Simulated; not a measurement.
**Electric field gradients in BaTiO3 at a changed volume**

The cell is an entry of the Crystallography Open Database (COD), relaxed with PBE at fixed cell and then changed (volume scaled by 0.94, ions relaxed).

```cif
data_structure
_symmetry_space_group_name_H-M 'P 1'
_symmetry_Int_Tables_number 1
_cell_length_a 3.9224
_cell_length_b 3.9224
_cell_length_c 3.9224
_cell_angle_alpha 89.852
_cell_angle_beta 89.852
_cell_angle_gamma 89.852
_cell_volume 60.34
loop_
_atom_site_label
_atom_site_type_symbol
_atom_site_fract_x
_atom_site_fract_y
_atom_site_fract_z
_atom_site_occupancy
Ba1 Ba 0.00255 0.00255 0.00255 1
Ti2 Ti 0.49864 0.49864 0.49864 1
O3 O 0.50643 0.50643 0.00725 1
O4 O 0.00725 0.50643 0.50643 1
O5 O 0.50643 0.00725 0.50643 1
```

Atoms are numbered from 1 in the order listed; like atoms form one site, named after its first atom.

Level of theory: DFT, PBE, plane waves and PAW, scalar-relativistic, 420 eV cutoff, Γ-centred 8×8×8 k-points, Fermi–Dirac smearing 0.02 eV.

Conventions: |V_zz| ≥ |V_yy| ≥ |V_xx|, η = (V_xx − V_yy)/V_zz, C_Q = eQV_zz/h.

Ba-135: I = 3/2, Q = 153.0 mb; Ti-49: I = 7/2, Q = 247.0 mb; 17O: I = 5/2, Q = -25.58 mb. Nuclear quadrupole moments: year-2017 set (Pyykkö).

```csv
site,atoms (order as listed),first shell,V_zz (10²¹ V/m²),η,C_Q (MHz)
Ba,1,12 O at 2.76–2.80 Å,0.35,0.00,1.28
Ti,2,6 O at 1.93–2.00 Å,<0.005,–,≈0
O,"3, 4, 5","2 Ti at 1.93–2.00 Å, angle 177°; also 4 Ba at 2.76–2.80 Å",2.01,0.01,-1.24
```

An axis of threefold or higher order runs through Ba, so V_zz lies along it and η is zero. At O V_zz points along the line of its two bonds (within 2°).

Without spin–orbit coupling (the program notes it for Ba) the gradients can shift by some per cent, and by up to a factor of two, as the program warns. At this changed cell the PBE pressure is 14 GPa.

The relaxation (6 steps) took 42 s of wall time (41 s of CPU time) and 0.54 GiB at its peak, on 1 thread of Intel Xeon Platinum 8488C (Sapphire Rapids) (x86_64; 16 cores open to the job, memory cap 3.0 GiB, no GPU), a shared host with a load of 0.4 a core.
